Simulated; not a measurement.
Level of theory: DFT PBE, scalar-relativistic, plane waves, PAW, and for the lanthanide a 4f-in-core norm-conserving potential. All cells share a 690 eV cutoff and Γ-centred k meshes spaced at most about 0.3 Å⁻¹ (about 0.25 or finer for metals, 2π included). No spin polarisation.

Energies over the elements count from the elements' standard structures at the same level (H₂ as a molecule), with no fitted energy shifts.

These are static total energies at zero pressure. The comparison covers the computed candidates alone. With hydrogen, zero-point motion can shift formation energies by some tens of meV/atom.

A search for TmH2 gave 6 distinct relaxed structures, 1 of them from databases. Coordination counts H atoms around Tm (those within 1.25 times the shortest such distance or 1.15 times the sum of covalent radii, 1.27 where that leaves under three; a plus sign parts nearer from farther groups).

Q: What is the best candidate for TmH2?

A: The one with the fluorite type, space group Fm-3m (No. 225), reached from: a cell as deposited in COD. It has a = 5.073 Å, 10.9 Å³/atom, no gap on the mesh. Around Tm lie 8 H at 2.20 Å; H is surrounded by 4 Tm at 2.20 Å and 6 H at 2.54 Å. Its energy over the elements is −0.69 eV/atom. It is a structure that the Crystallography Open Database (COD) lists.

```yaml
crystal:
  lattice:
    - [0.00000, 2.53660, 2.53660]
    - [2.53660, 0.00000, 2.53660]
    - [2.53660, 2.53660, 0.00000]
  atoms:
    - { symbol: Tm, position: [0.00000, 0.00000, 0.00000] }
    - { symbol: H, position: [0.25000, 0.25000, 0.25000] }
    - { symbol: H, position: [0.75000, 0.75000, 0.75000] }
```

Q: How much higher is the P6/mmm structure with 10.0 Å³/atom and coordination Tm 12 (reached from: TbB2 type (P6/mmm))?

A: 0.60 eV/atom. It has the AlB2 type. It has no gap on its mesh.

Q: How much higher is the P6_3/mmc structure with 10.4 Å³/atom and coordination Tm 3+6 (reached from: Sm2Tl type (P6_3/mmc))?

A: 0.31 eV/atom. It has no gap on its mesh.

Some types were kept out of the candidates beforehand, so the set may lack a known form.

The lanthanide is trivalent by construction, without f bands, f moments or other valences. The reference runs of the other elements, and any phases without the lanthanide, used 420 eV, which shifts energies against them by under 10 meV/atom. The lanthanide's reference is the lowest of its hcp, dhcp and fcc cells.
